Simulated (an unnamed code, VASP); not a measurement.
**SiS5 in VASP and in the unnamed code**

File INCAR:

```
  PREC = Accurate
  ENCUT = 600
  EDIFF = 1E-6
  ISMEAR = 0
  SIGMA = 0.1
  LREAL = False
  LASPH = True
  NELM = 60
  ALGO = Normal
  ISIF = 3
  LWAVE = False
  LCHARG = False
  GGA = PE
  IBRION = 2
  NSW = 90
  EDIFFG = -0.04
```

KPOINTS

```
regular mesh
0
Gamma
  3 3 4
```

File POSCAR:

```
SiS5
1.0
    5.9116631400      0.0000000000      0.0000000000
   -2.9558315700      5.1196504600      0.0000000000
    0.0000000000      0.0000000000      4.7025584800
Si S
1 5
Direct
    0.0000000000      0.0000000000      0.0000000000
    0.3333333300      0.6666666700      0.0000000000
    0.6666666700      0.3333333300      0.0000000000
    0.5000000000      0.0000000000      0.5000000000
    0.5000000000      0.5000000000      0.5000000000
    0.0000000000      0.5000000000      0.5000000000
```

Input for the unnamed code:

```yaml
crystal:
  lattice:
    - [5.91166314, 0.0, 0.0]
    - [-2.95583157, 5.11965046, 0.0]
    - [0.0, 0.0, 4.70255848]
  atoms:
    - { symbol: Si, position: [0.0, 0.0, 0.0] }
    - { symbol: S, position: [0.33333333, 0.66666667, 0.0] }
    - { symbol: S, position: [0.66666667, 0.33333333, 0.0] }
    - { symbol: S, position: [0.5, 0.0, 0.5] }
    - { symbol: S, position: [0.5, 0.5, 0.5] }
    - { symbol: S, position: [0.0, 0.5, 0.5] }
basis:
  ecutwfc: 420
kpoints:
  mp_grid: { grid: [3, 3, 4] }
hamiltonian:
  xc: pbe
scf:
  occupations: { method: gaussian, width: 0.1 }
  lower_state_search: "off"
output:
  forces: true
  stress: true
  eigenvalues: true
relax:
  adjacent_minimum: "off"
  f_tol: 0.04
  max_steps: 70
  cell: { stress_tol: 0.4 }
```

Change from the starting cell: species swapped into the LaNi5 type (P6/mmm, No. 191).

Alike in both runs: task relaxation of cell and atoms; functional PBE; k mesh 3 × 3 × 4; occupations gaussian, width 0.1 eV; no spin polarisation.

```csv
,VASP,unnamed code
version,VASP 6.6.1,unnamed code
potentials or method,"VASP PAW PBE potentials, release 64 (Si, S)","scalar-relativistic, plane waves, PAW"
plane-wave cutoff (eV),600,420
valence electrons in the cell,34,34
```

```tsv
	VASP	unnamed code	unnamed code less VASP
gap on the k mesh at the Fermi level, each at its own relaxed structure (eV)	none	none	-
relaxed volume (Å³/atom)	17.87	17.88	+0.007
relaxed cell length with the largest relative difference (Å)	4.011	3.999	-0.0116
energy change over the relaxation (meV/atom)	-281	-279	+1.8
```

A gap of «none» marks a metal or a gap that the smearing closes.

Caveats: the k mesh is coarse (spacing up to 0.41 Å⁻¹), so the values aren't converged; the volume moved by over 15 %.

Cost of the runs:

- unnamed code: 12 s of wall time on 1 thread of an Arm Neoverse V1, started by `dft run input.yaml --threads 1 --pin off --max-ram 2048MiB --backend cpu --events-out ev --progress --plain --runs-dir out`.

Each time is that of a single run on a shared host, so it is rough. The unnamed code's time covers its whole relaxation, of 6 steps. The unnamed code was a development build. These times show the scale of the cost.
